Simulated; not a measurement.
HfC:

```
CELL_PARAMETERS angstrom
-1.39667 2.49718 1.84734
1.39667 -2.49718 1.84734
1.39667 2.49718 -1.84734
ATOMIC_POSITIONS crystal
Hf 0.98471 0.98471 0.00000
C 0.67945 0.17945 0.50000
```

The cell was built by a generator and needn't be a form met in nature.

Program: an electronic-structure code. Alike in all runs: task band structure; potentials or basis built-in PAW; cell as given; smearing fermi-dirac 0.05 eV.

**Question.** Order these runs on this cell by their pressure, lowest first.
A. level BLYP; spin off; k mesh 12 × 12 × 12; cutoff (eV) 420
B. level LDA; spin SOC, no magnetisation; k mesh 9 × 9 × 9; cutoff (eV) 420
C. level r2SCAN; spin off; k mesh 12 × 12 × 12; cutoff (eV) 500
D. level PBEsol; spin off; k mesh 12 × 12 × 12; cutoff (eV) 420

**Answer.** B (53.7 GPa), D (60.0 GPa), C (64.4 GPa), A (73.5 GPa).

Caveats: the pressure on the cell as given is tens of GPa; the PAW data sets come from PBE, with cores solved anew for the run's functional, which leaves a small shift of forces and pressure.

Runs at the PBE level aren't shown here.

Wall-clock times with 2 atoms in the input: PBEsol band structure, 13 s; BLYP band structure, 15 s; r2SCAN band structure, 20 s; LDA band structure with spin-orbit coupling, 26 s. They ran on 2 threads of Intel Xeon at 2.7 GHz. This isn't a like-for-like benchmark. The hosts were shared, so the times are rough. The program was a development build.
